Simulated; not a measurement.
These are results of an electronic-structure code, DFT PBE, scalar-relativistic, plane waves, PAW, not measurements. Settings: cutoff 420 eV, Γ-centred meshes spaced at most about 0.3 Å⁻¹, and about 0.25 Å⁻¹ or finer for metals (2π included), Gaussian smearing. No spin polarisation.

Temperature and zero-point effects are left out.

Two relaxed structures of MgBe2SeO2:

A.

```xyz
6
Lattice="2.3928 -7.7246 0.0000 2.3928 7.7246 0.0000 0.0000 0.0000 2.5420" Properties=species:S:1:pos:R:3 pbc="T T T"
Mg    2.3928    0.0000    1.2710
Be    1.1964   -3.8623    1.2710
Be    1.1964    3.8623    1.2710
Se    0.0000    0.0000    0.0000
O     2.3928   -3.7556    0.0000
O     2.3928    3.7556    0.0000
```

B.

```xyz
6
Lattice="-1.7368 1.7368 8.1530 1.7368 -1.7368 8.1530 1.7368 1.7368 -8.1530" Properties=species:S:1:pos:R:3 pbc="T T T"
Mg    0.0000    0.0000    8.1530
Be    0.0000    0.0000    4.0469
Be    0.0000    0.0000   12.2590
Se    0.0000    0.0000    0.0000
O     1.7368    0.0000    4.0765
O     0.0000    1.7368    4.0765
```

Question: Which form is favoured at zero pressure, and by what margin per atom?

Answer: B is lower, by 0.33 eV/atom. A has space group Cmmm (No. 65), 15.7 Å³/atom and no gap on its mesh; B has space group I4/mmm (No. 139), 16.4 Å³/atom and a gap of 1.98 eV. A holds Se–Se chains (shortest 2.54 Å); in B the shortest Se–Se distance is 3.47 Å. In A, Mg has 2 Mg at 2.54 Å and 4 Se at 2.71 Å; around Be lie 4 O at 1.75 Å; Se has 2 Se at 2.54 Å and 4 Mg at 2.71 Å; around O lie 4 Be at 1.75 Å. In B, Mg has 4 Se at 2.46 Å; Be has 4 O at 1.74 Å; around Se lie 4 Mg at 2.46 Å; O has 4 Be at 1.74 Å. Both come from invented guesses. The lowest form computed isn't among them: it has space group I4/mmm (No. 139), 11.8 Å³/atom and lies 82 meV/atom below the best shown.

Weakly bound directions are ill-defined at this level, which has no dispersion term (Cmmm, I4/mmm), and this can change margins and order among such cells. Kohn–Sham gaps at this level usually fall short of measured ones. Cells relaxed within their symmetry can be saddle points. Some candidate types were left out of the draw beforehand, so a known form may be missing.
